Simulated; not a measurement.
Charge transition levels of V started on a Ca site in rocksalt CaO

Supercell of 64 atoms (a = 9.535 Å, b = 9.535 Å, c = 9.535 Å, α = 90.00°, β = 90.00°, γ = 90.00°), the single k point (¼, ¼, ¼) without its symmetry partners, the program with PAW and plane waves, without spin–orbit coupling. Each charge state was relaxed with PBEsol; where several starts ran, each row takes the lowest. The valence top and gap of the host come from its small cell on a dense mesh, with the band extrema sought between the mesh points, lined up by the mean potential. Energies hold the monopole and alignment terms (assumed dielectric constant 11.9) and put the Fermi level at the host's valence top.

PBEsol (host gap 3.54 eV):

```
charge  energy less that of q = +3 (eV)  moment (μB)  nearest atoms to the placed atom or the middle of the vacant sites (Å)
    +3                            0.000  0 (no spin)                          O 1.94, O 1.94, O 1.95, O 1.95, O 1.96, O 1.96
    +2                            0.633          1.0                          O 1.91, O 1.92, O 2.07, O 2.09, O 2.11, O 2.14
    +1                            2.045          2.0                          O 2.08, O 2.08, O 2.10, O 2.11, O 2.25, O 2.26
     0                            4.231          3.0                          O 2.27, O 2.27, O 2.27, O 2.27, O 2.27, O 2.27
   −1*                            8.202          2.0                          O 2.28, O 2.28, O 2.28, O 2.28, O 2.28, O 2.28
```

(1) Where do the PBEsol transition levels lie? A level (q/q′) is [E(q′) − E(q)]/(q − q′).

* the charge sits partly or wholly in a band of the host, so this cell can't place a level with this state, and a match or miss with it says little.

A level within a few tenths of an eV of an edge may be shallow, or near the edge only because that functional's gap is too small. A cell of this size at one k point can't place a shallow carrier.

Semilocal functionals tend to spread a hole or an electron that a hybrid traps.

Each state relaxed from few starts and may have missed a lower structure; the structure can change with the charge, also beyond the atoms listed.

By PBEsol the host's top filled band at this k point lies 0.22 eV below the valence top and its lowest empty band 0.53 eV above the conduction edge. A charge in those bands shifts the levels by as much, and the point-charge term doesn't apply to it.

A level outside the gap means that one of its two charge states isn't stable for a Fermi level in the gap, in this cell.

Answers

(1) Among the charges computed, from the valence top: (+3/+2) at 0.63 eV; (+2/+1) at 1.41 eV; (+1/0) at 2.19 eV; (0/−1) at 3.97 eV (with a starred state), above the gap.

Time and hardware: 11 timed runs behind this took 0.4 to 25 s of wall time each (median 6.8 s), on 7 to 8 threads of Arm Neoverse V2 (where recorded), plus one NVIDIA GB200 or GB300 GPU for 7 of the runs. Of these: PBEsol single point (6 runs), 0.4 to 25 s each on 7 to 8 threads, plus one NVIDIA GB300 GPU for 2 of the runs; PBEsol relaxation (4 runs, 64 atoms), 5.3 to 15 s each on one NVIDIA GB200 or GB300 GPU, with 8 threads. The times give a sense of scale, and aren't a controlled comparison. Some machines were shared, and the program was a development build.
